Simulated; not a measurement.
The calculation used an electronic-structure code, DFT PBE, scalar-relativistic, plane waves, PAW. Settings: cutoff 420 eV, Γ-centred meshes spaced at most about 0.3 Å⁻¹, and about 0.25 Å⁻¹ or finer for metals (2π included), Gaussian smearing. No spin polarisation.

These are static total energies at zero pressure.

Question: Order these relaxed structures of Na2Bi by energy, lowest first, with the energy over the lowest of them.
A.

```xyz
3
Lattice="5.3326 0.0000 0.0000 -2.6663 4.6181 0.0000 0.0000 0.0000 3.5513" Properties=species:S:1:pos:R:3 pbc="T T T"
Na    0.0000    3.0788    2.9652
Na    2.6663    1.5394    0.5861
Bi    0.0000    0.0000    1.7757
```

B.

```xyz
3
Lattice="5.3028 0.0000 0.0000 -2.6514 4.5924 0.0000 0.0000 0.0000 3.4873" Properties=species:S:1:pos:R:3 pbc="T T T"
Na    0.0000    3.0616    1.7437
Na    2.6514    1.5308    1.7437
Bi    0.0000    0.0000    0.0000
```

C.

```xyz
3
Lattice="-1.8102 2.4516 4.9082 1.8102 -2.4516 4.9082 1.8102 2.4516 -4.9082" Properties=species:S:1:pos:R:3 pbc="T T T"
Na    0.0000    0.0000    6.4816
Na    0.0000    0.0000    3.3349
Bi    0.0000    0.0000    0.0000
```

Answer: C (0 meV/atom), A (23 meV/atom), B (37 meV/atom). Forms: C Immm; A P-3m1; B P6/mmm. Counting all near atoms (those within 1.25 times the shortest distance at each site; a plus sign parts nearer from farther groups): C has Na 12, Bi 12; A has Na 14, Bi 14; B has Na 3+8, Bi 14. Origin: A and C, each invented, then shaken at random and relaxed again; B, invented. Shaken at random and relaxed again, A falls into C, 23 meV/atom lower, so it is a saddle point or a shallow minimum.

For metals, differences of a few meV/atom aren't resolved. Spin–orbit coupling, which can matter for Bi, is left out. Cells without such a test can be saddle points. Some types were kept out of the candidates beforehand, so the set may lack a known form.
